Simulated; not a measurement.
**The perfect (6,0) C nanotube**

Aim: is the (6,0) C nanotube a metal or a semiconductor?

Calculated with an electronic-structure code; DFT PBE, plane waves, PAW; relaxation of a wire's period, in the first sound run; inputs show where later runs differ.

### Step 1. Starting point

The cell holds 24 atoms: 24 C. Cell: a = 11.497 Å, b = 11.497 Å, c = 4.260 Å, α = 90.0°, β = 90.0°, γ = 90.0°. Vacuum lies along a and b. The structure's axis is c.

### Step 2. The relaxed wire

Band widths follow the bond lengths, so the wire is relaxed first. The atoms and the third cell vector are free; the box across stays fixed as vacuum. A Fermi-Dirac smearing is set since the result may be a metal. The pressure printed is a third of the stress's trace over the whole box, vacuum included; only the stress along the axis is relaxed.

input.yaml reads:

```yaml
crystal:
  lattice:
    - [11.497, 0.0, 0.0]
    - [0.0, 11.497, 0.0]
    - [0.0, 0.0, 4.26]
  atoms:
    - { symbol: C, position: [0.295729321, 0.500014012, 0.0] }
    - { symbol: C, position: [0.397871666, 0.676929744, 0.0] }
    - { symbol: C, position: [0.397871666, 0.32309828, 0.0] }
    - { symbol: C, position: [0.602156357, 0.676929744, 0.0] }
    - { symbol: C, position: [0.602156357, 0.32309828, 0.0] }
    - { symbol: C, position: [0.704298703, 0.500014012, 0.0] }
    - { symbol: C, position: [0.295729321, 0.500014012, 0.333333333] }
    - { symbol: C, position: [0.397871666, 0.676929744, 0.333333333] }
    - { symbol: C, position: [0.397871666, 0.32309828, 0.333333333] }
    - { symbol: C, position: [0.602156357, 0.676929744, 0.333333333] }
    - { symbol: C, position: [0.602156357, 0.32309828, 0.333333333] }
    - { symbol: C, position: [0.704298703, 0.500014012, 0.333333333] }
    - { symbol: C, position: [0.32309828, 0.602156357, 0.5] }
    - { symbol: C, position: [0.32309828, 0.397871666, 0.5] }
    - { symbol: C, position: [0.500014012, 0.704298703, 0.5] }
    - { symbol: C, position: [0.500014012, 0.295729321, 0.5] }
    - { symbol: C, position: [0.676929744, 0.602156357, 0.5] }
    - { symbol: C, position: [0.676929744, 0.397871666, 0.5] }
    - { symbol: C, position: [0.32309828, 0.602156357, 0.833333333] }
    - { symbol: C, position: [0.32309828, 0.397871666, 0.833333333] }
    - { symbol: C, position: [0.500014012, 0.704298703, 0.833333333] }
    - { symbol: C, position: [0.500014012, 0.295729321, 0.833333333] }
    - { symbol: C, position: [0.676929744, 0.602156357, 0.833333333] }
    - { symbol: C, position: [0.676929744, 0.397871666, 0.833333333] }
kpoints:
  mp_grid: { grid: [1, 1, 19] }
scf:
  occupations: { method: fermi_dirac, width: 0.05 }
hamiltonian:
  xc: pbe
relax:
  cell: { fix: [a, b, alpha, beta, gamma] }
  max_steps: 45
  f_tol: 0.03
```

On the command line:

```bash
dft run input.yaml --threads 4 --pin off --max-ram 16384MiB --backend cpu --events-out ev --progress --plain --runs-dir out
```

Numbers of over 12 decimals in the logs are rounded to 6 here.

Log:

```text
Engine: dft, aarch64-unknown-linux-gnu
Pseudopotentials: kind: paw
Pseudopotential: C, paw, valence charge 4, recommended cutoff 420 eV (normal), C.paw
Functional definition: PBE
  parameter kappa = 0.804
  parameter beta = 0.066725
  exchange = pbe_x(kappa = kappa, mu = beta*pi^2/3)
  correlation = pbe_c(beta = beta)
Crystal: 24 atoms, lattice volume = 563.091 Å³
Basis set: ecut = 420 eV, 10983 PW (Γ), exchange–correlation on 160×160×60 points (8 copies of the dense FFT grid, shifted against one another)
Bands: 72, of which v1, the nominal top of the filled ones, is band 48 counted from 1 (47 counted from 0)
Symmetry: 16 space group operations
Space group: P42/mmc (ITA 131), of the structure as read, at distance tolerance 8.3e-5 Å
k-points: 10 of 19
Non-local potential: C, projectors of the file, l = 0: 2, l = 1: 2, l = 2: 1
PAW form: soft (Blöchl's): semilocal exchange-correlation on the pseudo side does not see the compensation charge
PAW one-centre angular grid: C, 110 points (default); XC on 64 Gauss nodes
Initial density: superposition of atomic densities (neutral atoms: chi_scale 0, normalization atom), corrected by the library's trained network
Initial wavefunctions: pseudopotential atomic-orbital guess
Functional: x = pbe(κ = 0.804, μ = 0.219515), c = pbe(β = 0.066725)
SCF iter   1: F=—  HF=-6013.457861 eV  |F-HF|=—  |Δ(HF+E_count)|=         —  Δρ=4.71e-3  dr2=6.79e-2  ethr=1.77e-3  ⟨swp⟩=13.9  Hψ=5303  notcnv=0  defer=65
preconditioner: auto → LDOS  [metal: Δε(μ)=0.029 eV  Ē_g=14.179 eV  σ=0.050 eV  W_gap=0.14  n_scr=86 (ndim 8)  ℏωp=15.3 eV  f_vac=0.598  D(μ)=3.11/eV (n_scr^D=8)  β→1.0]
SCF iter   2: F=—  HF=-6013.511096 eV  |F-HF|=—  |Δ(HF+E_count)|=   5.32e-2  Δρ=5.94e-4  dr2=2.53e-3  ethr=7.07e-5  ⟨swp⟩=3.8  Hψ=1677  notcnv=0  defer=156
SCF iter   3: F=—  HF=-6013.511142 eV  |F-HF|=—  |Δ(HF+E_count)|=   4.54e-5  Δρ=1.86e-4  dr2=4.04e-4  ethr=2.63e-6  ⟨swp⟩=2.0  Hψ=1093  notcnv=0  defer=156
SCF iter   4: F=—  HF=-6013.511069 eV  |F-HF|=—  |Δ(HF+E_count)|=   7.22e-5  Δρ=7.90e-5  dr2=4.49e-5  ethr=4.21e-7  ⟨swp⟩=2.0  Hψ=957  notcnv=0  defer=156
SCF iter   5: F=—  HF=-6013.511068 eV  |F-HF|=—  |Δ(HF+E_count)|=   1.12e-6  Δρ=2.08e-5  dr2=2.62e-6  ethr=4.68e-8  ⟨swp⟩=2.0  Hψ=960  notcnv=0  defer=156
SCF iter   6: F=—  HF=-6013.511068 eV  |F-HF|=—  |Δ(HF+E_count)|=   6.76e-7  Δρ=4.14e-6  dr2=1.23e-7  ethr=2.72e-9  ⟨swp⟩=2.0  Hψ=1016  notcnv=0  defer=156
SCF iter   7: F=-6013.511068 eV  HF=-6013.511068 eV  |F-HF|=1.18e-9  |Δ(HF+E_count)|=   2.11e-8  Δρ=4.30e-7  dr2=1.83e-9  ethr=1.04e-10  ⟨swp⟩=4.2  Hψ=2206  notcnv=0
SCF 1 converged in 7 iterations: F = -6013.511068 eV  dr2 = 1.83e-9
  greatest PAW one-centre occupation: 0.678 electrons in one spin orbital (limit 2), on the C atom at site 22 (counted from 0), in its partial waves of l = 0
relax step   1: F+E_penalty+E_count = -6013.51106765 eV  Δ(F+E_penalty+E_count) = +0.000e0 eV  max|allowed force component| = 8.752e-1 eV/Å  Δτ_max = 0.0000 Å  P = +4.575 GPa  Ω = 563.091 Å³  fix = [a, b, alpha, beta, gamma]  reactions: a +5.813, b +5.813 GPa  (7 SCF iters, dr2 threshold 1.00e-7 eV, accepted)
Crystal: 24 atoms, lattice volume = 563.042 Å³
Initial density: handed on by an earlier stage of this run
Initial wavefunctions: those handed on with the density
iter 1 solved again at ethr=6.83e-4 eV; its pass at ethr=3.10e-3 eV (dr2=6.56e-1 eV) is discarded
SCF iter   1: F=—  HF=-6014.231711 eV  |F-HF|=—  |Δ(HF+E_count)|=         —  Δρ=1.12e-2  dr2=6.33e-1  ethr=6.83e-4  ⟨swp⟩=3.1  Hψ=3205  notcnv=0  defer=1
preconditioner: auto → LDOS  [metal: Δε(μ)=0.110 eV  Ē_g=13.847 eV  σ=0.050 eV  W_gap=0.48  n_scr=86 (ndim 8)  ℏωp=15.3 eV  f_vac=0.590  D(μ)=2.50/eV (n_scr^D=8)  β→1.0]
SCF iter   2: F=—  HF=-6014.248124 eV  |F-HF|=—  |Δ(HF+E_count)|=   1.64e-2  Δρ=6.73e-3  dr2=6.88e-1  ethr=6.60e-4  ⟨swp⟩=4.1  Hψ=2170  notcnv=0  defer=67
SCF iter   3: F=—  HF=-6014.045680 eV  |F-HF|=—  |Δ(HF+E_count)|=   2.02e-1  Δρ=7.64e-4  dr2=1.28e-3  ethr=6.60e-4  ⟨swp⟩=2.8  Hψ=1154  notcnv=0  defer=110
SCF iter   4: F=—  HF=-6014.045226 eV  |F-HF|=—  |Δ(HF+E_count)|=   4.53e-4  Δρ=8.06e-5  dr2=1.75e-5  ethr=1.33e-6  ⟨swp⟩=2.4  Hψ=1245  notcnv=0  defer=121
SCF iter   5: F=-6014.045250 eV  HF=-6014.045249 eV  |F-HF|=4.84e-7  |Δ(HF+E_count)|=   2.31e-5  Δρ=1.23e-5  dr2=4.04e-7  ethr=2.50e-9  ⟨swp⟩=5.0  Hψ=2630  notcnv=0
SCF 2 converged in 5 iterations: F = -6014.045250 eV  dr2 = 4.04e-7
  greatest PAW one-centre occupation: 0.672 electrons in one spin orbital (limit 2), on the C atom at site 23 (counted from 0), in its partial waves of l = 0
relax step   2: F+E_penalty+E_count = -6014.04524960 eV  Δ(F+E_penalty+E_count) = -5.342e-1 eV  max|allowed force component| = 6.146e-1 eV/Å  Δτ_max = 0.0456 Å  P = +1.545 GPa  Ω = 563.042 Å³  energy of the carried Pulay correction = +6.452e-5 eV  fix = [a, b, alpha, beta, gamma]  reactions: a +2.039, b +2.039 GPa  (5 SCF iters, dr2 threshold 2.40e-6 eV, accepted)
Crystal: 24 atoms, lattice volume = 563.373 Å³
iter 1 solved again at ethr=1.75e-4 eV; its pass at ethr=3.10e-3 eV (dr2=1.68e-1 eV) is discarded
SCF iter   1: F=—  HF=-6014.198735 eV  |F-HF|=—  |Δ(HF+E_count)|=         —  Δρ=5.67e-3  dr2=1.64e-1  ethr=1.75e-4  ⟨swp⟩=4.7  Hψ=3020  notcnv=0  defer=1
preconditioner: auto → LDOS  [metal: Δε(μ)=0.094 eV  Ē_g=13.807 eV  σ=0.050 eV  W_gap=0.42  n_scr=86 (ndim 8)  ℏωp=15.3 eV  f_vac=0.586  D(μ)=2.65/eV (n_scr^D=8)  β→1.0]
SCF iter   2: F=—  HF=-6014.196325 eV  |F-HF|=—  |Δ(HF+E_count)|=   2.41e-3  Δρ=3.35e-3  dr2=1.64e-1  ethr=1.70e-4  ⟨swp⟩=4.9  Hψ=1759  notcnv=0
SCF iter   3: F=—  HF=-6014.149058 eV  |F-HF|=—  |Δ(HF+E_count)|=   4.73e-2  Δρ=3.84e-4  dr2=3.93e-4  ethr=1.70e-4  ⟨swp⟩=3.0  Hψ=1348  notcnv=0  defer=16
SCF iter   4: F=—  HF=-6014.148855 eV  |F-HF|=—  |Δ(HF+E_count)|=   2.03e-4  Δρ=4.73e-5  dr2=5.59e-6  ethr=4.09e-7  ⟨swp⟩=2.0  Hψ=1335  notcnv=0  defer=35
SCF iter   5: F=-6014.148862 eV  HF=-6014.148862 eV  |F-HF|=2.72e-7  |Δ(HF+E_count)|=   7.06e-6  Δρ=7.27e-6  dr2=1.31e-7  ethr=2.50e-9  ⟨swp⟩=4.9  Hψ=2345  notcnv=0
SCF 3 converged in 5 iterations: F = -6014.148862 eV  dr2 = 1.31e-7
  greatest PAW one-centre occupation: 0.669 electrons in one spin orbital (limit 2), on the C atom at site 19 (counted from 0), in its partial waves of l = 0
relax step   3: F+E_penalty+E_count = -6014.14886211 eV  Δ(F+E_penalty+E_count) = -1.036e-1 eV  max|allowed force component| = 2.209e-1 eV/Å  Δτ_max = 0.0226 Å  P = +0.079 GPa  Ω = 563.373 Å³  energy of the carried Pulay correction = -3.698e-4 eV  fix = [a, b, alpha, beta, gamma]  reactions: a +0.174, b +0.174 GPa  (5 SCF iters, dr2 threshold 2.40e-6 eV, accepted)
[...]
relax step   4: F+E_penalty+E_count = -6014.15487022 eV  Δ(F+E_penalty+E_count) = -6.008e-3 eV  max|allowed force component| = 1.285e-2 eV/Å  Δτ_max = 0.0027 Å  P = +0.011 GPa  Ω = 563.404 Å³  energy of the carried Pulay correction = -4.106e-4 eV  fix = [a, b, alpha, beta, gamma]  reactions: a -0.007, b -0.007 GPa  (4 SCF iters, dr2 threshold 2.40e-6 eV, accepted)
Initial wavefunctions: pseudopotential atomic-orbital guess (no wavefunctions were taken with the density)
iter 1 solved again at ethr=4.73e-7 eV; its pass at ethr=3.10e-3 eV (dr2=4.54e-4 eV) is discarded
SCF iter   1: F=—  HF=-6014.155206 eV  |F-HF|=—  |Δ(HF+E_count)|=         —  Δρ=1.08e-5  dr2=2.13e-7  ethr=4.73e-7  ⟨swp⟩=6.9  Hψ=7685  notcnv=0  defer=3
eigensolver tolerance schedule: the retry pair's looser diagonalisation over-reported the residual by 2130.22 of it (diagonalisation noise at 0.48 of the residual, at the tolerance the schedule requests for it); recorded, not acted on — ethr = c·dr2/N_el stays at c = 1.0e-1
preconditioner: auto → LDOS  [metal: Δε(μ)=0.063 eV  Ē_g=13.854 eV  σ=0.050 eV  W_gap=0.30  n_scr=86 (ndim 8)  ℏωp=15.3 eV  f_vac=0.586  D(μ)=2.92/eV (n_scr^D=8)  β→1.0]
SCF iter   2: F=—  HF=-6014.155036 eV  |F-HF|=—  |Δ(HF+E_count)|=   1.70e-4  Δρ=2.33e-6  dr2=3.39e-8  ethr=2.22e-10  ⟨swp⟩=3.2  Hψ=1722  notcnv=0  defer=1
SCF iter   3: F=—  HF=-6014.155036 eV  |F-HF|=—  |Δ(HF+E_count)|=   2.64e-9  Δρ=9.86e-7  dr2=1.42e-8  ethr=3.53e-11  ⟨swp⟩=2.1  Hψ=1080  notcnv=0  defer=1
SCF iter   4: F=—  HF=-6014.155036 eV  |F-HF|=—  |Δ(HF+E_count)|=   3.91e-9  Δρ=3.59e-7  dr2=1.31e-9  ethr=1.48e-11  ⟨swp⟩=2.3  Hψ=965  notcnv=0  defer=1
SCF iter   5: F=-6014.155036 eV  HF=-6014.155036 eV  |F-HF|=1.21e-10  |Δ(HF+E_count)|=  5.12e-10  Δρ=9.26e-8  dr2=8.39e-11  ethr=1.00e-12  ⟨swp⟩=5.0  Hψ=2439  notcnv=0
SCF 5 converged in 5 iterations: F = -6014.155036 eV  dr2 = 8.39e-11
relax step   5: F+E_penalty+E_count = -6014.15503633 eV  Δ(F+E_penalty+E_count) = -1.661e-4 eV  max|allowed force component| = 1.290e-2 eV/Å  Δτ_max = 0.0000 Å  P = +0.015 GPa  Ω = 563.404 Å³  fix = [a, b, alpha, beta, gamma]  reactions: a +0.006, b +0.006 GPa  stress off target by 3.19e-2 GPa on what of the cell is left free  SCF on the basis re-selected at this cell (its energy is not comparable with the rows above)  (5 SCF iters)
basis re-selected at this cell: Δ(F+E_penalty+E_count) = -1.661e-4 eV, ΔP = +0.004 GPa vs the last step (what re-selecting the basis moved, of the pressure what is left beyond the Pulay correction that the steps carried, after the strain that the cell walked since its last selection, with what the two solves' SCF thresholds leave and, on support functions, any second-order correction that the steps lacked; it is no m [...]
SCF converged after 5 iterations
Free energy (F): -6014.155036 eV
Harris-Foulkes:  -6014.155036 eV  (|F-HF|=1.21e-10)
Internal energy: -6014.133929 eV  (E = F + TS)
E sigma→0 (E₀):  -6014.144483 eV
Entropy (-TS):   -0.021107 eV (-0.879 meV/atom)
Fermi energy:    -0.337550 eV
--- Per-component energies (eV) ---
  E_band       = -887.341347
  E_kinetic    = 2172.766568
  E_local      = -19866.196896  (includes V_loc(G=0)·N_el)
  E_nonlocal   = 653.563630
  E_hartree    = 8867.419050
  E_xc         = -1147.836055
  E_vxc        = -1420.829821  (∫ρ·V_xc dr)
  E_paw        = -2382.814624  (= ΣΔE_a)
  E_vpaw       = -161.483903  (= ΣTr[D̂ρ^β])
  E_aug_tail   = 0.000172  (compensation charges beyond the density's cutoff)
  E_ewald      = 5688.964227
  E_smearing   = -0.021107  (= −TS)
  E_closure    = -0.000000  (closes the sum)
  Σ components = -6014.155036   (vs F -6014.155036, Δ=0.00e0)
--- Forces (eV/Å), atoms counted from 1 ---
  atom   1  C     -0.00107126     0.00000000    -0.01217231
  atom   2  C     -0.00035589     0.00020725    -0.01289688
  atom   3  C     -0.00035589    -0.00020725    -0.01289688
  atom   4  C      0.00035589     0.00020725    -0.01289688
  atom   5  C      0.00035589    -0.00020725    -0.01289688
  atom   6  C      0.00107126     0.00000000    -0.01217231
  atom   7  C     -0.00107126     0.00000000     0.01217231
  atom   8  C     -0.00035589     0.00020725     0.01289688
  atom   9  C     -0.00035589    -0.00020725     0.01289688
  atom  10  C      0.00035589     0.00020725     0.01289688
  atom  11  C      0.00035589    -0.00020725     0.01289688
  atom  12  C      0.00107126     0.00000000     0.01217231
  atom  13  C     -0.00020725     0.00035589    -0.01289688
  atom  14  C     -0.00020725    -0.00035589    -0.01289688
  atom  15  C      0.00000000     0.00107126    -0.01217231
  atom  16  C      0.00000000    -0.00107126    -0.01217231
  atom  17  C      0.00020725     0.00035589    -0.01289688
  atom  18  C      0.00020725    -0.00035589    -0.01289688
  atom  19  C     -0.00020725     0.00035589     0.01289688
  atom  20  C     -0.00020725    -0.00035589     0.01289688
  atom  21  C      0.00000000     0.00107126     0.01217231
  atom  22  C      0.00000000    -0.00107126     0.01217231
  atom  23  C      0.00020725     0.00035589     0.01289688
  atom  24  C      0.00020725    -0.00035589     0.01289688
  max |Σ_I F_I| component: 3.47e-18 eV/Å
--- Stress (GPa, compression-positive) ---
        0.005915       0.000000       0.000000
        0.000000       0.005915       0.000000
        0.000000       0.000000       0.031934
  P = ⅓ Tr σ = 0.0146 GPa (0.146 kbar)
--- Relaxed structure (4 steps of the walk, 4 accepted, 1 SCFs on fresh bases) ---
  F+E_penalty+E_count = -6014.15503633 eV   max|allowed force component| = 1.290e-2 eV/Å   (the final SCF, on the basis selected at the relaxed cell)
  cell:  # Å, volume = 563.4042 Å³
    - [11.497, 0.0, 0.0]
    - [0.0, 11.497, 0.0]
    - [0.0, 0.0, 4.262369]
  atoms:
    - { symbol: C, position: [0.289686, 0.500014, 0.00133612] }
    - { symbol: C, position: [0.394849, 0.682165, 0.00132665] }
    - { symbol: C, position: [0.394849, 0.317863, 0.00132665] }
    - { symbol: C, position: [0.605180, 0.682165, 0.00132665] }
    - { symbol: C, position: [0.605180, 0.317863, 0.00132665] }
    - { symbol: C, position: [0.710342, 0.500014, 0.00133612] }
    - { symbol: C, position: [0.289686, 0.500014, 0.331997] }
    - { symbol: C, position: [0.394849, 0.682165, 0.332007] }
    - { symbol: C, position: [0.394849, 0.317863, 0.332007] }
    - { symbol: C, position: [0.605180, 0.682165, 0.332007] }
    - { symbol: C, position: [0.605180, 0.317863, 0.332007] }
    - { symbol: C, position: [0.710342, 0.500014, 0.331997] }
    - { symbol: C, position: [0.317863, 0.605180, 0.501327] }
    - { symbol: C, position: [0.317863, 0.394849, 0.501327] }
    - { symbol: C, position: [0.500014, 0.710342, 0.501336] }
    - { symbol: C, position: [0.500014, 0.289686, 0.501336] }
    - { symbol: C, position: [0.682165, 0.605180, 0.501327] }
    - { symbol: C, position: [0.682165, 0.394849, 0.501327] }
    - { symbol: C, position: [0.317863, 0.605180, 0.832007] }
    - { symbol: C, position: [0.317863, 0.394849, 0.832007] }
    - { symbol: C, position: [0.500014, 0.710342, 0.831997] }
    - { symbol: C, position: [0.500014, 0.289686, 0.831997] }
    - { symbol: C, position: [0.682165, 0.605180, 0.832007] }
    - { symbol: C, position: [0.682165, 0.394849, 0.832007] }
```

Elapsed: 37 s, on 4 threads of Arm Neoverse V1, shared host; peak memory 1.3 GiB.

Relaxation path:

```
step  energy less that of the first step (eV)  largest force component (eV/Å)  pressure (GPa)  volume (Å³)
   1                                   0.0000                          0.8752            4.58       563.09
   2                                  -0.5342                          0.6146            1.54       563.04
   3                                  -0.6378                          0.2209            0.08       563.37
   4                                  -0.6438                          0.0129            0.01       563.40
  5*                                  -0.6440                          0.0129            0.01       563.40
```

Relaxation steps marked * repeat the geometry before them on a plane-wave basis chosen anew for their cell, so energy and pressure can jump there.

Forces are held to the 16 operations that the run works with; a distortion that breaks them can't arise in this run.

```
cell as run  before  after  change
      c (Å)   4.260  4.262  +0.1 %
```

The atoms that moved most (Å, along periodic axes as changes of fractional coordinates times the final cell, across vacuum about the mean position):

```
atom      dx      dy      dz  length
 C19  -0.060   0.035  -0.006   0.070
  C5   0.035  -0.060   0.006   0.070
 C13  -0.060   0.035   0.006   0.070
 C11   0.035  -0.060  -0.006   0.070
 C23   0.060   0.035  -0.006   0.070
  C4   0.035   0.060   0.006   0.070
 C17   0.060   0.035   0.006   0.070
 C10   0.035   0.060  -0.006   0.070
```

This step gave:

```yaml
energy_at_zero_smearing: -6014.1445 eV
cell_length_along_the_wire: 4.262 Å
```

The cell's length comes to 4.262 Å with spin left out.

(Continued in part 2 of 3.)

[Logs are printed without paths, hosts, clocks, repeated set-up lines and the standing remarks that a program may print on its own settings, such as how far it seeks lower states.]

[Hosts, paths, dates, database ids (printed as entryN), source tags and the programs' standing remarks are cut or masked in the printed files.]
